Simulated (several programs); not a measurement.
# What each method gives for AlP (zincblende)

Measured values to be reproduced:
- band gap: 2.45 eV (indirect gap; 300 K; a printed reference work on III-V semiconductor lattice parameters and band gaps)
- volume: 20.39 Å³ an atom (from the lattice constants; cubic lattice constant; 300 K; a printed reference work on Raman scattering and phonons in semiconductors)

Zincblende AlP, relaxed with r2SCAN in the unnamed code, was computed with several methods. The symmetry is F-43m (No. 216, cubic); a = 5.479 Å in the conventional setting, 20.55 Å³ an atom. Al is surrounded by 4 P at 2.37 Å; P is surrounded by 4 Al at 2.37 Å. Calculated for a static, non-magnetic cell.

```
Al P
1.0
     0.00000    2.73926    2.73926
     2.73926    0.00000    2.73926
     2.73926    2.73926    0.00000
Al P
1 1
Direct
  0.00000 0.00000 0.00000
  0.25000 0.25000 0.25000
```

Gaps and times are for a single point on this cell; volume and bulk modulus come from each method's own relaxation or energy curve at fixed shape. Times are rough, from shared hosts (Arm Neoverse V1). A dagger marks a closed or tiny gap in a crystal that DFT finds insulating: a failure of the method or a wrong SCF state. PM6 (MOPAC), PM7 (MOPAC), GFN1-xTB (tblite), GFN2-xTB (tblite) treat a cluster of cells at its zone centre, which samples few k points: where these miss a band edge, the gap comes out too large for that reason alone. Gaps from k meshes are read at a limited set of points (mesh, symmetry points, PBE's band edges), so each method's own least gap may be somewhat smaller. xTB and the PM methods were fitted mostly to molecules, and can miss a solid's gap by electronvolts. Minimal bases can be far off for gaps. Times of the plane-wave ladder aren't listed, since it ran on unlike processors and cards. GLLB-SC's gap includes the derivative discontinuity. G0W0 is at finite bands, cutoff and mesh. d marks a direct gap, i an indirect one (no mark: not told apart), a dash a value that wasn't computed or didn't pass its checks.

| method | kind | gap (eV) | own volume (Å³/atom) | bulk modulus (GPa) | atoms computed | processor time |
| --- | --- | --- | --- | --- | --- | --- |
| light PBE (260 eV and a coarse mesh) | light plane-wave | 1.59 i | – | – | 2 | 0.66 s |
| PBE | semilocal | 1.60 i | 20.88 | 83 | 2 | – |
| r2SCAN | semilocal | 1.93 i | 20.55 | 91 | 2 | – |
| PBE/SZV (CP2K) | small basis | 3.57 d | 21.85 | 80 | 2 | – |
| PBE/single zeta (GPAW) | small basis | 2.90 d | – | – | 2 | – |
| GFN2-xTB (tblite) | tight binding | 2.50 | 21.06 | 77 | cluster | – |
| GFN1-xTB (tblite) | tight binding | 0.50† | – | – | cluster | – |
| GLLB-SC (GPAW) | model potential | 2.79 | – | – | 2 | – |
| PBE/DZVP (CP2K) | small basis | 1.63 i | 20.92 | 82 | 2 | – |
| PM7 (MOPAC) | semi-empirical | 2.18 | 20.61 | 179 | cluster | – |
| G0W0@r2SCAN (180 eV screening cutoff) | many-body | 2.57 | – | – | 2 | – |
| PM6 (MOPAC) | semi-empirical | 7.86 | – | – | cluster | – |
| G0W0@PBE (260 eV screening cutoff) | many-body | 2.41 | – | – | 2 | – |
| G0W0@HSE06 (180 eV screening cutoff) | many-body | 2.71 | – | – | 2 | – |
| G0W0@PBE0 (180 eV screening cutoff) | many-body | 2.89 | – | – | 2 | – |
| PBE0 | hybrid | 2.96 i | – | – | 2 | – |
| HSE06 | hybrid | 2.28 i | – | – | 2 | – |

Against HSE06 (2.28 eV) and with closed or daggered gaps left aside, the nearest gap at the points sampled is that of PM7 (MOPAC) (-0.10 eV) and the farthest that of PM6 (MOPAC) (+5.58 eV). HSE06 is only a yardstick of convenience, and nearness to it can be luck.

Volumes against r2SCAN's: PBE +1.6 %, PBE/SZV (CP2K) +6.3 %, GFN2-xTB (tblite) +2.5 %, PBE/DZVP (CP2K) +1.8 %, PM7 (MOPAC) +0.2 %.

Comparison with experiment:
- Band gap, measured 2.45 eV: light PBE (260 eV and a coarse mesh) -0.86 eV, PBE -0.85 eV, r2SCAN -0.52 eV, PBE/SZV (CP2K) +1.12 eV, PBE/single zeta (GPAW) +0.45 eV, GFN2-xTB (tblite) +0.05 eV, GFN1-xTB (tblite) -1.95 eV, GLLB-SC (GPAW) +0.34 eV, PBE/DZVP (CP2K) -0.82 eV, PM7 (MOPAC) -0.27 eV, G0W0@r2SCAN (180 eV screening cutoff) +0.12 eV, PM6 (MOPAC) +5.41 eV, G0W0@PBE (260 eV screening cutoff) -0.04 eV, G0W0@HSE06 (180 eV screening cutoff) +0.26 eV, G0W0@PBE0 (180 eV screening cutoff) +0.44 eV, PBE0 +0.51 eV, HSE06 -0.17 eV.
- Volume, measured 20.39 Å³ an atom: PBE +2.4 %, r2SCAN +0.8 %, PBE/SZV (CP2K) +7.2 %, GFN2-xTB (tblite) +3.3 %, PBE/DZVP (CP2K) +2.6 %, PM7 (MOPAC) +1.1 %.
The calculations are for a static lattice; samples hold vibrations, temperature and, in optical gaps, excitons. A measured value is shown where most reports agree with it, and only for the quantities listed.
